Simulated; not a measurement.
# WSe2: the cell at several levels of theory

Cell and atoms of a WSe2 bilayer, stacking AA are relaxed in turn with PBE-D3(BJ), r2SCAN+rVV10 and PBE-D4. This is a trial cell built on a prototype, not taken from a measured structure, and it needn't be the compound's ground state.

The runs shown are made with an electronic-structure code. PAW datasets, plane waves, zero pressure. Values at 0 K without nuclear motion; spin polarisation is off, and the phase may be a hypothetical one.

## 1. The cell

In-plane lattice: a = 3.809 Å, b = 3.809 Å, γ = 120.0°; thickness between the outer nuclei 10.51 Å. W has 6 Se at 2.88 Å; Se has 3 W at 2.88 Å and 1 Se at 3.07 Å; Se has 3 W at 2.88 Å.

Coordinates:

```
CELL_PARAMETERS angstrom
3.80886 0.00000 0.00000
-1.90443 3.29857 0.00000
0.00000 0.00000 28.00000
ATOMIC_POSITIONS crystal
W 0.33333 0.66667 0.37877
Se 0.66667 0.33333 0.44518
Se 0.66667 0.33333 0.31236
W 0.33333 0.66667 0.62123
Se 0.66667 0.33333 0.68764
Se 0.66667 0.33333 0.55482
```
The sheet repeats along a and b alone.

## 2. PBE-D3(BJ): cell and atoms

File input.yaml:

```yaml
crystal:
  lattice:
    - [3.80886081, 0.0, 0.0]
    - [-1.904430405, 3.2985702209, 0.0]
    - [0.0, 0.0, 28.0]
  atoms:
    - { symbol: W, position: [0.3333333333, 0.6666666667, 0.3787698621] }
    - { symbol: Se, position: [0.6666666667, 0.3333333333, 0.4451785714] }
    - { symbol: Se, position: [0.6666666667, 0.3333333333, 0.3123611529] }
    - { symbol: W, position: [0.3333333333, 0.6666666667, 0.6212301379] }
    - { symbol: Se, position: [0.6666666667, 0.3333333333, 0.6876388471] }
    - { symbol: Se, position: [0.6666666667, 0.3333333333, 0.5548214286] }
  periodic: [true, true, false]
kpoints:
  mp_grid: { grid: [12, 12, 1] }
hamiltonian:
  xc: pbe
  dispersion: d3bj
scf:
  occupations: { method: fermi_dirac, width: 0.02 }
relax:
  f_tol: 0.005
  cell: {}
```

The program printed:

```text
Warning: crystal.periodic: the lattice vector that does not repeat stood 0.000° off the slab's normal, 28.000 Å along it as the deck builds it. The run solves the slab on a vector along the normal, 44.816 Å long, with every atom where it was (on the deck's vector they left 17.49 Å outside them, and the widest stretch free of ions among them is 3.07 Å). A fractional position that the run reports is one of the run's cell, which starts as this one, and not of the deck's: it goes into a deck with that cell's vectors. The slab on that cell runs as it stands in a deck that lists each atom with its symbol and moment, types crystal.periodic and leaves out crystal.checkpoint, crystal.saddle_side, crystal.structure_sha256, crystal.space_group, crystal.setting, crystal.reduce_to_primitive, crystal.supercell, crystal.defects and each atom's wyckoff. Where those keys changed the vectors of the plane, lay the indices of each lattice_plane and lattice_line anew on these rows. Along the normal they count this vector already. An outside_sphere can name other atoms there (type this run's as sites). In the order of the run's atom list the slab is: crystal.lattice: [[3.80886081, 0.0, 0.0], [-1.904430405, 3.2985702209, 0.0], [0.0, -0.0, 44.8155508752]]; position: [0.3333333333, 0.6666666667, 0.23664901873757613]; position: [0.6666666667, 0.3333333333, 0.2781400597732666]; position: [0.6666666667, 0.3333333333, 0.1951579777643639]; position: [0.3333333333, 0.6666666667, 0.38813410794925046]; position: [0.6666666667, 0.3333333333, 0.4296251489224627]; position: [0.6666666667, 0.3333333333, 0.3466430669135599];
crystal.periodic: the lattice vector that does not repeat stood 0.000° off the slab's normal, 28.000 Å along it as the deck builds it. The run solves the slab on a vector along the normal, 44.816 Å long, with every atom where it was (on the deck's vector they left 17.49 Å outside them, and the widest stretch free of ions among them is 3.07 Å). A fractional position that the run reports is one of the run's cell, which starts as this one, and not of the deck's: it goes into a deck with that cell's vectors. The slab on that cell runs as it stands in a deck that lists each atom with its symbol and moment, types crystal.periodic and leaves out crystal.checkpoint, crystal.saddle_side, crystal.structure_sha256, crystal.space_group, crystal.setting, crystal.reduce_to_primitive, crystal.supercell, crystal.defects and each atom's wyckoff. Where those keys changed the vectors of the plane, lay the indices of each lattice_plane and lattice_line anew on these rows. Along the normal they count this vector already. An outside_sphere can name other atoms there (type this run's as sites). In the order of the run's atom list the slab is: crystal.lattice: [[3.80886081, 0.0, 0.0], [-1.904430405, 3.2985702209, 0.0], [0.0, -0.0, 44.8155508752]]; position: [0.3333333333, 0.6666666667, 0.23664901873757613]; position: [0.6666666667, 0.3333333333, 0.2781400597732666]; position: [0.6666666667, 0.3333333333, 0.1951579777643639]; position: [0.3333333333, 0.6666666667, 0.38813410794925046]; position: [0.6666666667, 0.3333333333, 0.4296251489224627]; position: [0.6666666667, 0.3333333333, 0.3466430669135599];
Engine: dft, x86_64-unknown-linux-gnu
Pseudopotentials: kind: paw
Pseudopotential: W, paw, valence charge 14, recommended cutoff 420 eV (normal), W.paw
Pseudopotential: Se, paw, valence charge 16, recommended cutoff 420 eV (normal), Se.paw
Functional definition: PBE
  parameter kappa = 0.804
  parameter beta = 0.06672455060314922
  exchange = pbe_x(kappa = kappa, mu = beta*pi^2/3)
  correlation = pbe_c(beta = beta)
Crystal: 6 atoms, lattice volume = 563.053 Å³
Basis set: ecut = 420 eV, 10973 PW (Γ), exchange–correlation on 54×54×600 points (8 copies of the dense FFT grid, shifted against one another)
Bands: 56, of which v1, the nominal top of the filled ones, is band 46 counted from 1 (45 counted from 0)
Symmetry: 12 space group operations
Space group: P-6m2 (ITA 187), of the structure as read, at distance tolerance 8.3e-5 Å
k-points: 19 of 144 (time reversal used)
Non-local potential: W, projectors of the file, l = 0: 3, l = 1: 2, l = 2: 2, l = 3: 1
Non-local potential: Se, projectors of the file, l = 0: 2, l = 1: 2, l = 2: 3, l = 3: 1
PAW form: soft (Blöchl's): semilocal exchange-correlation on the pseudo side does not see the compensation charge
PAW one-centre angular grid: W, 590 points (default); XC on 64 Gauss nodes
PAW one-centre angular grid: Se, 590 points (default); XC on 64 Gauss nodes
Initial density: superposition of atomic densities (neutral atoms: chi_scale 0, normalization atom), corrected by the library's trained network
Initial wavefunctions: pseudopotential atomic-orbital guess
Functional: x = pbe(κ = 0.804, μ = 0.2195149727645171), c = pbe(β = 0.06672455060314922)
SCF iter   1: F=—  HF=-42645.854475 eV  |F-HF|=—  |Δ(HF+E_count)|=         —  Δρ=3.24e-3  dr2=1.82e-1  ethr=1.77e-3  ⟨swp⟩=14.6  Hψ=5490  notcnv=0
preconditioner: auto → Resta (q_TF=auto, 2.017 Å⁻¹)  ε∞=3.0  [insulator: Δε(μ)=0.500 eV  Ē_g=6.580 eV  σ=0.020 eV  W_gap=1.00  n_scr=82 (ndim 8)  ℏωp=9.4 eV  f_vac=0.691  D(μ)=0.00/eV (n_scr^D=0)  ε∞_Penn≈3.0  vacuum switching on, ρ_ref=3.1e-3 e/Å³]
SCF iter   2: F=—  HF=-42645.876381 eV  |F-HF|=—  |Δ(HF+E_count)|=   2.19e-2  Δρ=4.21e-3  dr2=3.11e-1  ethr=1.98e-4  ⟨swp⟩=3.9  Hψ=2036  notcnv=0  defer=19
SCF iter   3: F=—  HF=-42645.844444 eV  |F-HF|=—  |Δ(HF+E_count)|=   3.19e-2  Δρ=1.52e-3  dr2=1.78e-2  ethr=1.98e-4  ⟨swp⟩=2.2  Hψ=1444  notcnv=0  defer=19
SCF iter   4: F=—  HF=-42645.848316 eV  |F-HF|=—  |Δ(HF+E_count)|=   3.87e-3  Δρ=5.60e-4  dr2=4.73e-3  ethr=1.93e-5  ⟨swp⟩=3.1  Hψ=2021  notcnv=0  defer=19
SCF iter   5: F=—  HF=-42645.847927 eV  |F-HF|=—  |Δ(HF+E_count)|=   3.89e-4  Δρ=2.90e-4  dr2=1.18e-3  ethr=5.14e-6  ⟨swp⟩=2.1  Hψ=1319  notcnv=0  defer=19
SCF iter   6: F=—  HF=-42645.847887 eV  |F-HF|=—  |Δ(HF+E_count)|=   4.01e-5  Δρ=9.02e-5  dr2=1.22e-4  ethr=1.28e-6  ⟨swp⟩=3.1  Hψ=1436  notcnv=0  defer=19
SCF iter   7: F=—  HF=-42645.847343 eV  |F-HF|=—  |Δ(HF+E_count)|=   5.44e-4  Δρ=4.14e-5  dr2=2.04e-5  ethr=1.33e-7  ⟨swp⟩=3.3  Hψ=1992  notcnv=0  defer=19
SCF iter   8: F=—  HF=-42645.847426 eV  |F-HF|=—  |Δ(HF+E_count)|=   8.32e-5  Δρ=5.82e-6  dr2=4.27e-7  ethr=2.22e-8  ⟨swp⟩=3.4  Hψ=1890  notcnv=0  defer=19
SCF iter   9: F=-42645.847426 eV  HF=-42645.847426 eV  |F-HF|=7.23e-8  |Δ(HF+E_count)|=   2.62e-8  Δρ=1.63e-6  dr2=2.21e-8  ethr=1.09e-10  ⟨swp⟩=6.6  Hψ=4377  notcnv=0
SCF 1 converged in 9 iterations: F = -42645.847426 eV  dr2 = 2.21e-8
relax step   1: F+E_penalty+E_count = -42645.84742590 eV  Δ(F+E_penalty+E_count) = +0.000e0 eV  max|allowed force component| = 3.593e0 eV/Å  Δτ_max = 0.0000 Å  P = -31.340 N/m  Ω = 563.053 Å³  fix = [c, alpha, beta]  reactions: c +0.000 N/m  (9 SCF iters, dr2 threshold 1.00e-7 eV, accepted)
[... from here on, the SCF cycles and remarks between the steps are left out ...]
relax step   2: F+E_penalty+E_count = -42648.95196446 eV  Δ(F+E_penalty+E_count) = -3.105e0 eV  max|allowed force component| = 1.659e0 eV/Å  Δτ_max = 0.1945 Å  P = -27.852 N/m  Ω = 537.507 Å³  energy of the carried Pulay correction = +6.386e-4 eV  fix = [c, alpha, beta]  reactions: c +0.000 N/m  (8 SCF iters, dr2 threshold 6.00e-7 eV, accepted)
relax step   3: F+E_penalty+E_count = -42650.59902236 eV  Δ(F+E_penalty+E_count) = -1.647e0 eV  max|allowed force component| = 7.195e-1 eV/Å  Δτ_max = 0.1174 Å  P = -14.811 N/m  Ω = 485.185 Å³  energy of the carried Pulay correction = +2.044e-3 eV  fix = [c, alpha, beta]  reactions: c +0.000 N/m  (8 SCF iters, dr2 threshold 6.00e-7 eV, accepted)
relax step   4: F+E_penalty+E_count = -42651.45774597 eV  Δ(F+E_penalty+E_count) = -8.587e-1 eV  max|allowed force component| = 2.985e-1 eV/Å  Δτ_max = 0.1032 Å  P = -4.445 N/m  Ω = 435.661 Å³  energy of the carried Pulay correction = +3.510e-3 eV  fix = [c, alpha, beta]  reactions: c +0.000 N/m  (8 SCF iters, dr2 threshold 6.00e-7 eV, accepted)
relax step   5: F+E_penalty+E_count = -42651.54244793 eV  Δ(F+E_penalty+E_count) = -8.470e-2 eV  max|allowed force component| = 6.507e-2 eV/Å  Δτ_max = 0.1935 Å  P = +0.967 N/m  Ω = 415.788 Å³  energy of the carried Pulay correction = +4.141e-3 eV  fix = [c, alpha, beta]  reactions: c +0.000 N/m  (8 SCF iters, dr2 threshold 6.00e-7 eV, accepted)
relax step   6: F+E_penalty+E_count = -42651.54519539 eV  Δ(F+E_penalty+E_count) = -2.747e-3 eV  max|allowed force component| = 1.985e-2 eV/Å  Δτ_max = 0.0461 Å  P = -0.112 N/m  Ω = 418.288 Å³  energy of the carried Pulay correction = +4.060e-3 eV  fix = [c, alpha, beta]  reactions: c +0.000 N/m  (8 SCF iters, dr2 threshold 5.56e-7 eV, accepted)
relax step   7: F+E_penalty+E_count = -42651.54524139 eV  Δ(F+E_penalty+E_count) = -4.599e-5 eV  max|allowed force component| = 5.406e-4 eV/Å  Δτ_max = 0.0024 Å  P = +0.007 N/m  Ω = 418.156 Å³  energy of the carried Pulay correction = +4.064e-3 eV  fix = [c, alpha, beta]  reactions: c +0.000 N/m  (7 SCF iters, dr2 threshold 2.46e-8 eV, accepted)
relax step   8: F+E_penalty+E_count = -42651.54167629 eV  Δ(F+E_penalty+E_count) = +3.565e-3 eV  max|allowed force component| = 1.248e-3 eV/Å  Δτ_max = 0.0000 Å  P = +0.001 N/m  Ω = 418.156 Å³  fix = [c, alpha, beta]  reactions: c +0.000 N/m  stress off target by 9.77e-4 N/m on what of the cell is left free  SCF on the basis re-selected at this cell (its energy is not comparable with the rows above)  (8 SCF iters)
basis re-selected at this cell: Δ(F+E_penalty+E_count) = +3.565e-3 eV, ΔP = -0.006 N/m vs the last step (what re-selecting the basis moved, of the pressure what is left beyond the Pulay correction that the steps carried, after the strain that the cell walked since its last selection, with what the two solves' SCF thresholds leave and, on support functions, any second-order correction that the steps lacked; it is no measure of the basis error at this ecutwfc). The dense FFT grid was sized anew with the basis: this SCF ran on 24×24×300 points, the steps before it on 27×27×300, so part of this shift can come from that change (see relax.cell in the input reference). This SCF's stress stands 9.77e-4 N/m from its target on what of the cell is left free (relax.cell.stress_2d_tol is 5.00e-2 N/m) and its largest allowed force component is 1.25e-3 eV/Å (relax.f_tol is 5.00e-3 eV/Å): within both
SCF converged after 8 iterations
Free energy (F): -42651.541676 eV
Harris-Foulkes:  -42651.541676 eV  (|F-HF|=5.82e-10)
Internal energy: -42651.541676 eV  (E = F + TS)
E sigma→0 (E₀):  -42651.541676 eV
Fermi energy:    -4.317083 eV
--- Per-component energies (eV) ---
  E_band       = -3311.214691
  E_kinetic    = 1378.613206
  E_local      = -571950.649646  (includes V_loc(G=0)·N_el)
  E_nonlocal   = -2379.888887
  E_hartree    = 284944.777512
  E_xc         = -952.722022
  E_vxc        = -873.048311  (∫ρ·V_xc dr)
  E_paw        = -24771.040752  (= ΣΔE_a)
  E_vpaw       = 624.207679  (= ΣTr[D̂ρ^β])
  E_aug_tail   = -0.002507  (compensation charges beyond the density's cutoff)
  E_ewald      = 271081.666034
  E_disp       = -2.294614  (pairwise vdW)
  E_smearing   = -0.000000  (= −TS)
  E_closure    = 0.000000  (closes the sum)
  Σ components = -42651.541676   (vs F -42651.541676, Δ=0.00e0)
--- Forces (eV/Å), atoms counted from 1 ---
  atom   1  W      0.00000000     0.00000000    -0.00006326
  atom   2  Se    -0.00000000    -0.00000000     0.00080238
  atom   3  Se    -0.00000000    -0.00000000    -0.00124807
  atom   4  W      0.00000000     0.00000000     0.00006326
  atom   5  Se     0.00000000    -0.00000000     0.00124807
  atom   6  Se    -0.00000000    -0.00000000    -0.00080238
  max |Σ_I F_I| component: 8.21e-17 eV/Å
--- 2D stress c σ (N/m, compression-positive) ---
        0.000977      -0.000000       0.000000
        0.000000       0.000977       0.000000
        0.000000       0.000000       0.000000
  P = ½ c Tr σ = 0.0010 N/m
--- Band table (eV; the first three rows and the last of 19) ---
  k-point 0: bands = ["-79.0137", "-79.0137", "-52.5933", "-52.5933", "-52.5933", "-52.5933", "-52.5899", "-52.5899", "-52.5898", "-52.5898", "-52.5610", "-52.5610", "-52.5610", "-52.5610", "-52.5598", "-52.5598", "-52.5597", "-52.5597", "-52.5485", "-52.5482", "-52.5464", "-52.5463", "-43.3053", "-43.3053", "-43.1620", "-43.1620", "-43.1620", "-43.1620", "-19.9118", "-19.8596", "-18.6923", "-18.6043", "-11.4874", "-11.1783", "-7.7466", "-7.3566", "-7.3566", "-7.3505", "-7.3505", "-6.9460", "-6.2279", "-6.2279", "-6.2160", "-6.2160", "-5.6566", "-5.1775", "-2.0908", "-2.0908", "-2.0419", "-2.0419", "-1.9361 (-1.9361°)", "-1.9361 (-1.9361°)", "-1.8780 (-1.8780°)", "-1.8780 (-1.8780°)", "-0.6989", "-0.5853"]
[... 3 lines left out ...]
  ° read free of the cell's end (the report's vacuum.weakly_bound_levels)
--- Relaxed structure (7 steps of the walk, 7 accepted, 1 SCFs on fresh bases) ---
  F+E_penalty+E_count = -42651.54167629 eV   max|allowed force component| = 1.248e-3 eV/Å   (the final SCF, on the basis selected at the relaxed cell)
  cell:  # Å, volume = 418.1564 Å³
    - [3.282386160830869, -9.475768739355066e-34, 0.0]
    - [-1.6411930804154344, 2.842629800310007, 0.0]
    - [0.0, 0.0, 44.8155508752]
  atoms:
    - { symbol: W, position: [0.3333333333333333, 0.6666666666666666, 0.2341147299952822] }
    - { symbol: Se, position: [0.6666666666666666, 0.3333333333333333, 0.2717018302515749] }
    - { symbol: Se, position: [0.6666666666666666, 0.3333333333333333, 0.19650578910703081] }
    - { symbol: W, position: [0.3333333333333333, 0.6666666666666666, 0.3906683966915443] }
    - { symbol: Se, position: [0.6666666666666666, 0.3333333333333333, 0.42827733757979575] }
    - { symbol: Se, position: [0.6666666666666666, 0.3333333333333333, 0.3530812964352515] }
```

Wall time 37 s (1 × NVIDIA H100 80GB HBM3 with 2 threads of AMD EPYC 7R13 (Zen 3), shared host); peak host memory 1.4 GiB.

Step by step:

```
step  energy change (meV/atom)  largest force (eV/Å)  area (Å²/atom)
   1                       0.0                3.5926           2.094
   2                    -517.4                1.6591           1.999
   3                    -791.9                0.7195           1.804
   4                    -935.1                0.2985           1.620
   5                    -949.2                0.0651           1.546
   6                    -949.6                0.0198           1.556
   7                    -949.6                0.0005           1.555
   8                    -949.0                0.0012           1.555
```

The table lists every geometry solved, with passes on a fresh basis, whose energies don't compare exactly with the rows above.

|  | before | after | change |
| --- | --- | --- | --- |
| a (Å) | 3.809 | 3.282 | -13.82 % |
| area (Å²/atom) | 2.094 | 1.555 | -25.73 % |
| shortest distance (Å) | 2.880 | 2.536 | -11.96 % |
| thickness (Å) | 10.508 | 10.387 | -0.121 Å |

(Continued in part 2 of 2.)
